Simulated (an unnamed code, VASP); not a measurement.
# Two plane-wave programs on Hf3Si2

```
Hf Si
1.0
     4.73565    0.00000    0.00000
    -2.36783    4.10119    0.00000
     0.00000    0.00000    5.62516
Hf Si
3 2
Cartesian
  2.3678 0.0000 0.0000
  -1.1839 2.0506 0.0000
  1.1839 2.0506 0.0000
  0.0000 0.0000 4.3740
  0.0000 0.0000 1.2511
```

Alike in both runs: task single point; functional PBE; k mesh 6 × 6 × 4; occupations gaussian, width 0.1 eV; no spin polarisation.

|  | VASP | unnamed code |
| --- | --- | --- |
| version | VASP 6.6.1 | unnamed code |
| potentials or method | VASP PAW PBE potentials, release 64 (Hf_pv, Si) | scalar-relativistic, plane waves, PAW |
| plane-wave cutoff (eV) | 520 | 420 |
| valence electrons in the cell | 38 | 86 |

The unnamed code gave:

| Item | Value |
| --- | --- |
| gap on the k mesh at the Fermi level (eV) | none |
| rms of the force components (eV/Å) | 0.735 |

Problem. Which values does VASP return?

Solution. gap on the k mesh at the Fermi level (eV): none; rms of the force components (eV/Å): 0.734.

Atom by atom the forces differ by 0.002 eV/Å (rms over components). A gap of «none» marks a metal or a gap that the smearing closes. The two sets of potentials don't hold the same shells in valence.

Caveats: forces of over 1 eV/Å show positions far from the minimum, so gaps and moduli don't describe the material at rest. Spin-orbit coupling is left out, which matters for the levels of Hf.

Time and hardware:

|  | VASP | unnamed code |
| --- | --- | --- |
| wall time | not given | 5.3 s |
| run on | 1 core | 1 thread |
| processor | Intel Xeon 6975P-C | Intel Xeon Platinum 8488C (Sapphire Rapids) |
| launch command | `mpirun -np 1 vasp_std > vasp.out` | `dft run input.yaml --threads 1 --pin off --max-ram 2560MiB --backend cpu --events-out ev --progress --plain --runs-dir out` |

Each time is that of a single run on a host shared with other jobs, which can slow it. A run may also have computed things that aren't shown. The unnamed code was a development build.
